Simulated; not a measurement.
A crystal relaxed with r2SCAN has space group P6_3/mmc (No. 194) and a = 5.640 Å, c = 6.594 Å.

```tsv
atom	site	x	y	z
La	2c	0.3333	0.6667	0.2500
Xx	2d	0.6667	0.3333	0.2500
```

The r2SCAN gap is indirect, 0.14 eV (Γ to K), below the direct gap of 0.54 eV at K. With PBE the bands overlap by 0.04 eV (counted from 1, band 26 peaks at Γ and band 27 bottoms out at K): no gap. With LDA the bands overlap by 0.04 eV (counted from 1, band 26 peaks at Γ and band 27 bottoms out at K): no gap. Meshes: r2SCAN 6×6×4, PBE 6×6×4, LDA 6×6×4.

Task: Which element is Xx?
A. N
B. P
C. Bi
D. As

Result: C. Xx is Bi: LaBi (h-MgO type). La is surrounded by 5 Bi at 3.26–3.30 Å; Bi is surrounded by 5 La at 3.26–3.30 Å.

All values are calculated for a non-magnetic cell, which may be hypothetical.

Spin-orbit coupling is left out; in compounds of Pb, Bi, Tl or Hg it can lower a gap by up to about 1 eV, split its edges or invert the bands.

Gaps or overlaps of about a tenth of an eV are at the limit of these meshes: between the points read a gap can be smaller or closed.

Wall-clock times with 4 atoms in the input: LDA single point, 15 s; PBE band structure, 29 s; r2SCAN single point, 38 s; PBE relaxation, 88 s; r2SCAN relaxation, 98 s. They ran on 2 threads (processor not recorded). Each time covers all that its run computed. The program was a development build.
